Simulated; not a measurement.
# LuSe (rocksalt): a single-point run

Wanted: a converged single-point run for LuSe (rocksalt), and a check of what comes out. The structure is shown as the input types it.

Program: an electronic-structure code. Level of theory: Kohn-Sham DFT, with the functional, basis and potentials that each input names (as first typed). These are calculated values, not measurements.

**1. The system as given**

It takes space group Fm-3m (No. 225, cubic). The conventional cell has a = 5.576 Å, b = 5.576 Å, c = 5.576 Å, α = 90.00°, β = 90.00°, γ = 90.00°. Lu (site symmetry m-3m) has 6 Se at 2.79 Å as nearest neighbours. Se (site symmetry m-3m) has 6 Lu at 2.79 Å as nearest neighbours.

As a file:

```xyz
2
Lattice="0.0000 2.7880 2.7880 2.7880 0.0000 2.7880 2.7880 2.7880 0.0000" Properties=species:S:1:pos:R:3 pbc="T T T"
Lu    2.7880    2.7880    2.7880
Se    0.0000    0.0000    0.0000
```

**2. Running it**

input.yaml

```yaml
crystal:
  lattice:
    - [0.0, 2.7880013778, 2.7880013778]
    - [2.7880013778, 0.0, 2.7880013778]
    - [2.7880013778, 2.7880013778, 0.0]
  atoms:
    - { symbol: Lu, position: [0.5, 0.5, 0.5] }
    - { symbol: Se, position: [0.0, 0.0, 0.0] }
basis:
  ecutwfc: 420
  ecutrho_ratio: 4
kpoints:
  mp_grid: { grid: [8, 8, 8] }
hamiltonian:
  xc: pbe
  hubbard: { sites: [{ species: Se, l: p, u_eff: 20.0 }] }
scf:
  occupations: { method: gaussian, width: 0.05 }
  max_iter: 75
output:
  forces: true
  stress: true
```

Run with:

```console
dft run input.yaml --threads 4 --pin off --max-ram 6144MiB --backend cpu --events-out ev --progress --plain --runs-dir out
```

What happens when this is run?

The program finished normally, with warnings (filled band counts differ across k points). It gives a pressure of 20 GPa, which is large; a structure far from rest gives such values too, whatever the setting.

Look at the input: hamiltonian.hubbard.sites is [{species: Se, l: p, u_eff: 20.0}]. The Hubbard parameter is far from any physical value.

To check: delete hamiltonian.hubbard.sites.

Cost: of two timed runs behind this (inputs of 2 atoms), the shorter took 0.53 s of wall time and the longer 1.1 s, on 4 threads of Intel Xeon Platinum 8488C (Sapphire Rapids). Among them: PBE single point, 0.53 s. The hosts were shared with other jobs. The program was a development build.
